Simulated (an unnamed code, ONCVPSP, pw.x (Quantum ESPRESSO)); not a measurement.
# From atom to crystal: ONCV potential for boron (B)

| Quantity | Value |
| --- | --- |
| Element | boron |
| Generator | ONCVPSP 4.0.1 |
| Type | optimised norm-conserving Vanderbilt (ONCV) |
| Functional | PBE |
| Relativity | scalar-relativistic |
| Frozen core | [He] |
| Valence charge | 3 |
| Reference configuration | 2s2 2p1 |
| Partial waves | 2s: rc 1.45 bohr, ncon 3, nbas 7, qcut 5.3 1/bohr, 1 projector; 2p: rc 3.55 bohr, ncon 4, nbas 9, qcut 4.9 1/bohr, 2 projectors, debl 0.8 Ha; d scattering state at 0.36 Ha: rc 3.20 bohr, ncon 4, nbas 9, qcut 2.8 1/bohr, 1 projector |
| Local potential | polynomial inside 1.15 bohr (lpopt 5, dvloc0 1 Ha) |
| Core correction | none |

Crystal test: bcc B in pw.x 7.5, no spin, 18³ k-points, Fermi–Dirac smearing 0.01 Ry, cutoffs 35/140 Ry. The reference is all-electron LAPW (unnamed code) with the same functional, mesh and smearing; V0 and B0 come from Birch–Murnaghan fits to the pressures at five volumes. Errors are pseudo minus all-electron; Δ is the rms difference of the E(V) curves that follow from these fits, minima aligned, over ±6 % about the mean V0. Mesh and smearing are coarse, so the numbers serve the comparison and aren't converged zero-temperature values; the lattice is a test structure that the element need not adopt.

All-electron: a0 = 2.308 Å (V0 = 6.15 Å³/atom), B0 = 225.7 GPa.

How far does the potential miss the all-electron equation of state?

mean pressure error (GPa): -94.15. The pressure does not cross zero within the volumes sampled, so no fit is given. The largest radius (3.55 bohr) exceeds half the bond length (1.89 bohr), so the spheres overlap, which is one possible source of error among others. This is a poor potential for the solid. The pseudo pressure rises with volume over the whole range, a mechanical instability.

```tsv
V (Å³/atom)	P all-electron (GPa)	P pseudo (GPa)
5.869	11.78	-106.13
6.024	4.93	-99.51
6.178	-1.02	-93.69
6.332	-6.17	-88.55
6.487	-10.61	-83.95
```

At the middle volume, how do free energy and pressure move when the wave cutoff is lowered (ecutrho kept at four times it)?

```csv
cutoff (Ry),shift of F (meV/atom),shift of P (GPa)
16,+129.9,-9.22
21,+33.1,-3.33
28,+2.6,-0.11
```

The run at the middle volume (195 k-points, 6 iterations) took about 6.2 s on one core of a shared host (Intel(R) Xeon(R) Processor @ 2.60GHz, 24 threads, 31 GiB, load 23).
